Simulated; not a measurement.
Level of theory: DFT PBE, scalar-relativistic, plane waves, PAW. All cells share a 420 eV cutoff and Γ-centred k meshes spaced about 0.3 Å⁻¹ or finer (0.25 for metals, 2π included). Collinear spin in cells that started with moments and kept them past the coarse steps, no spin elsewhere.

These are static total energies at zero pressure. All come from trial cells, and lower structures may exist.

**Question.** These unrelaxed guesses for IrCl4 are each relaxed within their symmetry. Order them by the energy at which they end, lowest first.
A.

```xyz
5
Lattice="2.6474 -3.8799 0.0000 2.6474 3.8799 0.0000 0.0000 0.0000 7.2613" Properties=species:S:1:pos:R:3 pbc="T T T"
Ir    0.0000    0.0000    0.0000
Cl    4.2271    0.0000    5.0554
Cl    1.0677    0.0000    5.0554
Cl    1.0677    0.0000    2.2059
Cl    4.2271    0.0000    2.2059
```

B.

```xyz
5
Lattice="-2.3800 2.3800 5.4300 2.3800 -2.3800 5.4300 2.3800 2.3800 -5.4300" Properties=species:S:1:pos:R:3 pbc="T T T"
Ir    0.0000    0.0000    0.0000
Cl    0.0000    0.0000    8.5685
Cl    0.0000    0.0000    2.2915
Cl    0.0000    2.3800    0.0000
Cl    2.3800    0.0000    0.0000
```

C.

```xyz
5
Lattice="4.0500 -4.2500 0.0000 4.0500 4.2500 0.0000 0.0000 0.0000 3.5800" Properties=species:S:1:pos:R:3 pbc="T T T"
Ir    0.0000    0.0000    0.0000
Cl    4.0500    1.9550    0.0000
Cl    4.0500   -1.9550    0.0000
Cl    1.5795    0.0000    1.7900
Cl    6.5205    0.0000    1.7900
```

**Answer.** C (ends in Cmmm, 0 meV/atom), A (ends in Cmmm, 231 meV/atom), B (ends in I4/mmm, 272 meV/atom).

No dispersion correction is applied, so the spacing and binding between layers, chains or molecules are poorly described (Cmmm at 28.0 Å³/atom, Cmmm at 45.3 Å³/atom, I4/mmm), and this can change margins and order among such cells. Spin–orbit coupling, which can matter for Ir, is left out. Another magnetic order may lie lower. Cells relaxed within their symmetry can be saddle points. Some candidate types were left out of the draw beforehand, so a known form may be missing.

Run times: 6 of the runs behind this (PBE cell relaxation; inputs of 5 atoms) needed 11 s to 4.3 min of wall time each (median 1.9 min), on one thread of Intel Xeon 6975P-C (Granite Rapids). Launch command: `dft run input.yaml --threads 1 --pin off --max-ram 2560MiB --backend cpu --events-out ev --progress --plain --runs-dir out`. The hosts were shared, so the times are rough. The program was a development build.
